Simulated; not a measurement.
All numbers below come from DFT PBE, scalar-relativistic, plane waves, PAW. Settings: cutoff 420 eV, Γ-centred meshes spaced at most about 0.3 Å⁻¹, and about 0.25 Å⁻¹ or finer for metals (2π included), Gaussian smearing. No spin polarisation.

Each guess is relaxed in cell and atoms at zero pressure, on a coarse mesh first where it starts far from rest and then on a converged one. The steps can't lower the symmetry of the start, but it can rise. Energies are static (0 K, no zero-point motion).

Two unrelaxed guesses for Sn2As3:

A.

```cif
data_structure
_symmetry_space_group_name_H-M 'P4mm'
_symmetry_Int_Tables_number 99
_cell_length_a 4.2890
_cell_length_b 4.2890
_cell_length_c 6.3172
_cell_angle_alpha 90.000
_cell_angle_beta 90.000
_cell_angle_gamma 90.000
_cell_volume 116.21
loop_
_atom_site_label
_atom_site_type_symbol
_atom_site_symmetry_multiplicity
_atom_site_Wyckoff_symbol
_atom_site_fract_x
_atom_site_fract_y
_atom_site_fract_z
_atom_site_occupancy
Sn1 Sn 1 a 0.00000 0.00000 0.72113 1
Sn2 Sn 1 b 0.50000 0.50000 0.28981 1
As1 As 2 c 0.50000 0.00000 0.99346 1
As2 As 1 a 0.00000 0.00000 0.27214 1
```

B.

```cif
data_structure
_symmetry_space_group_name_H-M 'P6/mmm'
_symmetry_Int_Tables_number 191
_cell_length_a 4.4372
_cell_length_b 4.4372
_cell_length_c 9.2273
_cell_angle_alpha 90.000
_cell_angle_beta 90.000
_cell_angle_gamma 120.000
_cell_volume 157.33
loop_
_atom_site_label
_atom_site_type_symbol
_atom_site_symmetry_multiplicity
_atom_site_Wyckoff_symbol
_atom_site_fract_x
_atom_site_fract_y
_atom_site_fract_z
_atom_site_occupancy
Sn1 Sn 2 c 0.33333 0.66667 0.00000 1
As1 As 3 g 0.50000 0.00000 0.50000 1
```

Question: Which guess leads to the lower structure, and by how much?

Answer: A ends lower, by 61 meV/atom. A: P4mm at 23.2 Å³/atom → P4mm at 26.5 Å³/atom; B: P6/mmm at 31.5 Å³/atom → P6/mmm at 29.2 Å³/atom. Counting As atoms around Sn (those within 1.25 times the shortest such distance or 1.15 times the sum of covalent radii, 1.27 where that leaves under three; a plus sign parts nearer from farther groups; the shortest distance is added where it exceeds 1.18 times the sum of covalent radii; a slash parts the counts of unlike sites), the end of A has Sn 5/4+4 and the end of B has Sn 6 from 3.1 Å. End of A. Conventional cell: a = 3.925 Å, c = 8.602 Å. Around Sn on its first site lie 5 As at 2.81–2.97 Å; Sn on its second site is surrounded by 4 As at 2.91 Å and 4 As at 3.34 Å; As on a site of symmetry 2mm is surrounded by 4 As at 2.78 Å, 2 Sn at 2.97 Å and 2 Sn at 3.34 Å; 1 more site not described. End of B. Conventional cell: a = 5.584 Å, c = 5.410 Å. Sn has 6 As at 3.15 Å and 3 Sn at 3.22 Å; As is surrounded by 4 As at 2.79 Å and 4 Sn at 3.15 Å.

Ends held by symmetry can be saddle points. Neither end is the lowest form computed: that has the tetradymite type, space group R-3m (No. 166) and lies 185 meV/atom below the better end. Even the lowest of the cells shown lies +0.21 eV/atom against the elements. In P4mm, P6/mmm an odd number of electrons in the primitive cell allows no gap without spin; a larger cell or a magnetic state could open one. Some structure types and database cells were kept out of the candidates from the start, so a known form may be missing.
